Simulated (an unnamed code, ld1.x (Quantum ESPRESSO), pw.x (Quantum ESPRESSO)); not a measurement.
osmium (Os): does the RRKJ potential hold in the solid?

```json
{"Element": "Os (Z = 76)", "Generator": "ld1.x (Quantum ESPRESSO) 7.5", "Type": "norm-conserving RRKJ (Kleinman–Bylander form)", "Functional": "PBEsol", "Relativity": "scalar-relativistic", "Frozen core": "[Xe] 4f14", "Valence charge": "8", "Reference configuration": "5d6 6s1.75 6p0.25", "Partial waves": "6p (bound): rc 3.85 bohr; 5d (bound): rc 2.20 bohr; 6s (bound): rc 2.45 bohr", "Local potential": "the s channel", "Core correction": "none"}
```

Crystal test: bcc Os in pw.x 7.5, no spin, 15³ k-points, Fermi–Dirac smearing 0.01 Ry, cutoffs 45/180 Ry. The lattice is a test structure that the element need not adopt, and mesh and smearing are coarse.

pw.x input:

```
&control
  calculation='scf', prefix='x', pseudo_dir='./', outdir='./tmp', tstress=.true., disk_io='none'
/
&system
  ibrav=0, nat=1, ntyp=1, ecutwfc=45, ecutrho=180, nbnd=11,
  occupations='smearing', smearing='fd', degauss=0.01
/
&electrons
  conv_thr=1e-09, mixing_beta=0.4, electron_maxstep=70
/
ATOMIC_SPECIES
Os 1.0 Os.UPF
CELL_PARAMETERS angstrom
  -1.53077182 1.53077182 1.53077182
  1.53077182 -1.53077182 1.53077182
  1.53077182 1.53077182 -1.53077182
ATOMIC_POSITIONS crystal
Os 0.0000 0.0000 0.0000
K_POINTS automatic
15 15 15 0 0 0
```

```bash
pw.x < Os.scf.in > Os.scf.out
```

How does the run end?

It converges; the pressure is 16.36 GPa against 0.50 GPa from all-electron LAPW. The largest radius (3.85 bohr) exceeds half the bond length (2.51 bohr), so the spheres overlap, which is one possible source of error among others. This is a poor potential for the solid. The log shows:

```
     number of electrons       =         8.00
     number of Kohn-Sham states=           11
     kinetic-energy cutoff     =      45.0000  Ry
     charge density cutoff     =     180.0000  Ry
     scf convergence threshold =      1.0E-09
     Exchange-correlation= PBESOL
     number of k points=   120  Fermi-Dirac smearing, width (Ry)=  0.0100
     iteration #  1     ecut=    45.00 Ry     beta= 0.40
     total energy              =     -30.48940698 Ry
     estimated scf accuracy    <       0.02643256 Ry
     iteration #  2     ecut=    45.00 Ry     beta= 0.40
     total energy              =     -30.48923185 Ry
     estimated scf accuracy    <       0.00378373 Ry
     iteration #  3     ecut=    45.00 Ry     beta= 0.40
     total energy              =     -30.48979310 Ry
     estimated scf accuracy    <       0.00008435 Ry
     iteration #  4     ecut=    45.00 Ry     beta= 0.40
     total energy              =     -30.48979597 Ry
     estimated scf accuracy    <       0.00000310 Ry
     iteration #  5     ecut=    45.00 Ry     beta= 0.40
     total energy              =     -30.48979656 Ry
     estimated scf accuracy    <       0.00000005 Ry
     iteration #  6     ecut=    45.00 Ry     beta= 0.40
     total energy              =     -30.48979657 Ry
     estimated scf accuracy    <          1.0E-09 Ry
     iteration #  7     ecut=    45.00 Ry     beta= 0.40
     the Fermi energy is    19.0217 ev
!    total energy              =     -30.48979657 Ry
     estimated scf accuracy    <          2.4E-10 Ry
     smearing contrib. (-TS)   =      -0.00595010 Ry
     The total energy is F=E-TS. E is the sum of the following terms:
     one-electron contribution =      15.16756733 Ry
     hartree contribution      =       0.94709686 Ry
     xc contribution           =      -6.34066146 Ry
     ewald contribution        =     -40.25784919 Ry
     convergence has been achieved in   7 iterations
          total   stress  (Ry/bohr**3)                   (kbar)     P=      163.60
     Message from routine punch:
     Nothing written, as per user request (disk_io='none')
```

Timing: one of the runs behind this took 2.8 s of wall time on one thread of Arm Neoverse V2. The host was shared with other jobs.
